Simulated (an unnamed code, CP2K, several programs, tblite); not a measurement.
Energy against volume for TlF, CsCl type, at fixed shape and fractional coordinates, computed by several methods (PBE and r2SCAN, where shown, with plane waves in the unnamed code); the cell shown is that of r2SCAN. The symmetry is Pm-3m (No. 221, cubic); conventional cell a = 3.360 Å, 18.97 Å³ an atom. Tl has 8 F at 2.91 Å; F has 8 Tl at 2.91 Å. (Calculated; spin-unpolarised; the phase may be known or hypothetical.) Energies count from each curve's lowest point; fits are third-order Birch-Murnaghan.

```cif
data_structure
_symmetry_space_group_name_H-M 'Pm-3m'
_symmetry_Int_Tables_number 221
_cell_length_a 3.3601
_cell_length_b 3.3601
_cell_length_c 3.3601
_cell_angle_alpha 90.000
_cell_angle_beta 90.000
_cell_angle_gamma 90.000
_cell_volume 37.94
loop_
_atom_site_label
_atom_site_type_symbol
_atom_site_symmetry_multiplicity
_atom_site_Wyckoff_symbol
_atom_site_fract_x
_atom_site_fract_y
_atom_site_fract_z
_atom_site_occupancy
Tl1 Tl 1 a 0.00000 0.00000 0.00000 1
F1 F 1 b 0.50000 0.50000 0.50000 1
```

PBE/DZVP (CP2K), on the shape of the cell shown:

| V (Å³/atom) | E (meV/atom) |
| --- | --- |
| 16.692 | 108.38 |
| 17.830 | 43.58 |
| 18.968 | 10.14 |
| 20.106 | 0.00 |
| 21.244 | 4.14 |

V₀ = 20.28 Å³ an atom and B₀ = 36 GPa.

PBE/SZV (CP2K), on the shape of the cell shown:

| V (Å³/atom) | E (meV/atom) |
| --- | --- |
| 16.692 | 184.56 |
| 17.830 | 88.32 |
| 18.968 | 32.27 |
| 20.106 | 6.38 |
| 21.244 | 0.00 |

V₀ = 21.08 Å³ an atom and B₀ = 40 GPa. The lowest point lies at an end of the range, so the fit is barely bracketed.

GFN2-xTB (tblite), on the shape of the cell shown, as a cluster of 54 atoms at the zone centre:

| V (Å³/atom) | E (meV/atom) |
| --- | --- |
| 16.692 | 41.64 |
| 17.830 | 0.00 |
| 18.968 | 5.91 |
| 20.106 | 46.06 |
| 21.244 | 111.01 |

V₀ = 18.22 Å³ an atom and B₀ = 95 GPa.

Q: GFN1-xTB (tblite), on the shape of the cell shown, as a cluster of 54 atoms at the zone centre, gives

| V (Å³/atom) | E (meV/atom) |
| --- | --- |
| 16.692 | 26.81 |
| 17.830 | 0.00 |
| 18.968 | 10.34 |
| 20.106 | 46.91 |
| 21.244 | 101.71 |

What equilibrium volume and bulk modulus follow?

A: V₀ = 18.02 Å³ an atom and B₀ = 77 GPa.

light PBE (260 eV and a coarse mesh), on the shape of the cell shown:
```csv
V (Å³/atom),E (meV/atom)
17.450,20.55
18.209,9.84
18.968,0.00
19.727,22.87
20.485,6.39
21.244,42.19
```
The points scatter about the fit by more than 0.3 meV an atom, since at so low a cutoff the number of plane waves jumps with the volume, so no fit is quoted.

Wall times, where recorded: PBE single point in the unnamed code (6 runs, 2 atoms), 0.25 to 0.31 s each on 2 threads. They ran on Arm Neoverse V2. The hosts were shared, and the unnamed code was a development build.
